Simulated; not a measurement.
**zincblende-structured PtSb**

Level of theory: DFT, r²SCAN, scalar-relativistic, no spin polarisation; plane waves to 500 eV with PAW datasets, Γ-centred 10×10×10 mesh, 0.05 eV Gaussian smearing. The datasets are the program's generated set soft_2.

```
Pt Sb
1.0
     0.00000    2.97448    2.97448
     2.97448    0.00000    2.97448
     2.97448    2.97448    0.00000
Pt Sb
1 1
Direct
  0.00000 0.00000 0.00000
  0.25000 0.25000 0.25000
```

The start was a prototype's sites filled with these elements. The Crystallography Open Database lists the compound in space group P63/mmc, so this is a trial structure.

The run above is the reference. The same cell was run again with other input settings; several of them aren't fit for production, so the rows show the settings' effect and aren't properties of the material.

```tsv
keys changed	outcome	ΔE (meV/atom)	P (GPa)	gap on the mesh (eV)	cell moment (μB)	largest force component (eV/Å)	SCF iterations	rough core-seconds	new warnings
none (reference)	converged	0.0	0.0	metal	–	0.000	–	–	–
scf.eigensolver.kind: "davidson"; basis.precision: "f64"; scf.occupations.method: "gaussian" → "cold"; scf.occupations.width: 0.05 → 0.1	converged	0.2	0.0	metal	–	0.000	6	11	–
hamiltonian.hubbard: {"sites": [{"species": "Pt", "l": "d", "u_eff": 4.0}], "double_counting": "amf"}	converged	–	0.1	metal	–	0.000	8	16	filled band counts differ across k points
scf.mixing.preconditioner: "ldos"; basis.xc_grid: 2; scf.eigensolver.kind: "davidson"	converged	0.0	0.0	metal	–	0.000	6	11	–
scf.eigensolver.kind: "davidson"; basis.precision: "f64"	converged	0.0	0.0	metal	–	0.000	6	11	–
```

These changes also left energy (to 0.1 meV/atom), pressure, gap, moment and forces as in the reference: scf.eigensolver.kind: "davidson"; basis.precision: "f64"; accuracy: "medium".

ΔE is the energy with the smearing extrapolated to zero. It is left out where the change alters the Hamiltonian or the spin treatment. The varied runs start from atomic densities (corrected by the program's trained start where that serves), with the default search for lower states unless a row changes it.

**Question.** What happens with these changes: hamiltonian.hubbard: {"sites": [{"species": "Pt", "l": "d", "u_eff": 1.0}], "double_counting": "fll"}?

**Answer.** outcome converged, P (GPa) -0.1, gap on the mesh (eV) metal, largest force component (eV/Å) 0.000, SCF iterations 8, rough core-seconds 12, new warnings filled band counts differ across k points.

2 further runs (cut off, refused for memory, with changed atoms or starts, or in doubt) are left out.

Of the reference: For elements this heavy, spin–orbit coupling would shift levels and gaps; it isn't included here. The cell is a metal with an odd number of electrons, and spin polarisation wasn't tried.

Hardware for the timed runs behind this: 2 threads of Arm Neoverse V2. The hosts were shared, and the program was a development build.
